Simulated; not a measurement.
Runs of the program on CuO. It takes space group P6_3/mmc (No. 194, hexagonal). Conventional cell: a = 3.180 Å, b = 3.180 Å, c = 4.431 Å, α = 90.00°, β = 90.00°, γ = 120.00°. Cu (site symmetry -3m) is surrounded by 6 O at 2.14 Å and 2 Cu at 2.22 Å. Around O (site symmetry -6m2) lie 6 Cu at 2.14 Å. Measurements of this composition are mostly on another form, of space group No. 15.

```tsv
task	level	U	cell	k mesh	cutoff (eV)	points for each segment of the path	hubbard projectors	double counting	target pressure (GPa)	gap on the mesh (eV)	pressure (GPa)	relaxed volume (Å³/atom)
band structure	r2SCAN+U	Cu d U = 4.5 eV	as given	10 × 10 × 6	500	14	ortho-atomic (the default)	fll (the default)	-	none	0.4	-
relaxation of cell and atoms	BLYP+D3(BJ)	-	relaxed	10 × 10 × 6	420	-	-	-	-	none	0.0	9.52
relaxation of cell and atoms	PBEsol	-	relaxed to 5 GPa	10 × 10 × 6	420	-	-	-	5	none	5.0	-
band structure	PBEsol	-	as given	10 × 10 × 6	420	14	-	-	-	none	(b)	-
relaxation of cell and atoms	PBEsol	-	relaxed to 30 GPa	10 × 10 × 6	420	-	-	-	30	none	30.0	-
phonons	LDA	-	as given	8 × 8 × 5	420	-	-	-	-	none	-	-
relaxation of cell and atoms	PBEsol	-	relaxed	10 × 10 × 6	420	-	-	-	0	none	0.0	(a)
relaxation of cell and atoms	PBEsol	-	relaxed to 10 GPa	10 × 10 × 6	420	-	-	-	10	none	10.0	-
relaxation of cell and atoms	PBEsol	-	relaxed to 2 GPa	10 × 10 × 6	420	-	-	-	2	none	2.0	-
relaxation of cell and atoms	PBEsol	-	relaxed to 20 GPa	10 × 10 × 6	420	-	-	-	20	none	20.0	-
band structure	PBEsol+U	Cu d U = 5.3 eV	as given	10 × 10 × 6	420	14	ortho-atomic (the default)	fll (the default)	-	none	0.1	-
```

Alike in all rows: potentials or basis built-in PAW; no spin polarisation; smearing fermi-dirac 0.05 eV.

Q: Fill in the values left out.

A: (a) 9.23; (b) -2.7.

Caveats: the run has no spin polarisation; the PAW data sets come from PBE, with cores solved anew for the run's functional, which leaves a small shift of forces and pressure; semilocal functionals often make such compounds metallic where correlation or magnetic order opens a gap, which also shifts bond lengths (some runs); the plane-wave basis is chosen anew once the cell has moved, so the energies of steps on either side of that aren't comparable (some runs); U without spin polarisation on a metal has little footing (some runs); pairwise dispersion overbinds metals, which lowers pressure and volume (some runs); the volume moved by over 15 % (some runs).

A gap of «none» marks a metal or a gap under the smearing width.

Runs at the PBE level aren't shown here.

Wall time of the runs: PBEsol band structure (4 atoms), 6.5 s; PBEsol+U band structure (4 atoms), 9.8 s; r2SCAN+U band structure (4 atoms), 18 s; PBEsol cell relaxation (6 runs, 4 atoms), 23 to 30 s each; LDA phonon run, 38 s; BLYP+D3(BJ) cell relaxation (4 atoms), 41 s. They ran on 2 threads of Arm Neoverse V1 or Intel Xeon Platinum 8259CL (Skylake/Cascade Lake). Launch command: `dft run input.yaml --threads 2 --pin off --max-ram 5632MiB --backend cpu --events-out ev --progress --plain --runs-dir out`. Each time covers all that its run computed. The hosts were shared, and the program was a development build.
